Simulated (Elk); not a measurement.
# A metal with nuclear charge 81.00 (Tl)

Elk 11.2.3 (with local patches), all-electron APW+lo, PBE, scalar-relativistic bands, R·Kmax = 7.5, lmax = 8, energies extrapolated to zero smearing, Fermi–Dirac smearing of 0.082 eV, spheres of 2.60 bohr, meshes bcc 14×14×14, fcc 14×14×14, hcp 13×13×7; all structures at 29.60 Å³/atom, hcp at c/a = 1.62. For eight real non-magnetic metals such differences agreed with a second LAPW code within 2 meV/atom on the same meshes, but the meshes themselves leave up to 10 meV/atom. N(EF) comes from the interpolated density of states. The volume was set, not relaxed.

Problem. Which structure is lowest at this volume?

Solution. hcp, 1 meV/atom below bcc, too close to call on these meshes:

```tsv
structure	E − E(bcc, no spin) (meV/atom)	N(EF), interpolated DOS (states/eV/atom)
bcc	0.0	0.45
fcc	13.6	0.59
hcp	-1.3	0.41
```

Cost: 3 timed runs behind this took 21 to 49 s of wall time each, on one thread of Intel Xeon Platinum 8488C (Sapphire Rapids). Launch command: `OMP_NUM_THREADS=1 elk`. The hosts were shared with other jobs.
